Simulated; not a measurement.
# Relaxing an invented Tl2Zn structure

All numbers below come from DFT PBE, scalar-relativistic, plane waves, PAW. Cutoff 420 eV, Gaussian smearing, Γ-centred meshes. Cell and atoms relax first on a coarse mesh, the cell is then made exact in the group found at 0.06 to 0.08 Å, and last on a converged mesh; the steps can't lower the symmetry of their start. No spin polarisation.

Recipe of this trial structure of Tl2Zn: random cell by space group and Wyckoff sites (Pmmn, No. 59). Lengths were set from tabulated atomic sizes, so they are only a guess.

```xyz
6
Lattice="5.8872 0.0000 0.0000 0.0000 7.5553 0.0000 0.0000 0.0000 4.1015" Properties=species:S:1:pos:R:3 pbc="T T T"
Zn    0.0000    3.7776    1.3389
Zn    2.9436    0.0000    2.7626
Tl    4.4154    5.6665    2.0508
Tl    1.4718    1.8888    2.0508
Tl    4.4154    1.8888    2.0508
Tl    1.4718    5.6665    2.0508
```

The zero of energy is the elements' standard structures at the same level; no fitted shifts are applied.

Question: Where does the relaxation end?

Answer: The symmetry goes from Pmmn (No. 59) to P4/mmm (No. 123), and the primitive cell from 6 to 3 atoms. The volume per atom shrinks by 5.6 %, from 30.4 to 28.7 Å³. The shortest distance goes from 2.50 Å (Tl–Zn) to 3.04 Å (Tl–Zn). The end is written in a standard setting, so origin, axes and order of atoms can differ from the start's. Conventional cell: a = 4.917 Å, c = 3.564 Å. Zn is surrounded by 8 Tl at 3.04 Å and 2 Zn at 3.56 Å; Tl has 4 Zn at 3.04 Å and 6 Tl at 3.48–3.56 Å.

```
Zn Tl
1.0
     4.91684    0.00000    0.00000
     0.00000    4.91684    0.00000
     0.00000    0.00000    3.56361
Zn Tl
1 2
Direct
  0.50000 0.50000 0.00000
  0.00000 0.50000 0.50000
  0.50000 0.00000 0.50000
```

Question: How does it come out in energy, and is it a metal?

Answer: The formation energy is +0.18 eV/atom and the gap on the 8×8×10 mesh of the 3-atom cell is 0 eV (a metal).

The separate elements lie lower, so it is unstable against them.

The last run used Gaussian smearing of 0.10 eV. Spin–orbit coupling, which can matter for Tl, is left out. Symmetry constrained the relaxation, so the result can be a saddle point. Another cell of the same search, in P-1, lies 106 meV/atom lower, so this cell isn't the stable form at this level.

Time and hardware: 3 of the runs behind this (PBE cell relaxation; inputs of 3 to 12 atoms) took 42 s to 6.3 min of wall time each, on 1 to 4 threads of Intel Xeon 6975P-C (Granite Rapids). Launch command of the longest: `dft run input.yaml --threads 4 --pin off --max-ram 10240MiB --backend cpu --events-out ev --progress --plain --runs-dir out`. The hosts were shared, and the program was a development build.
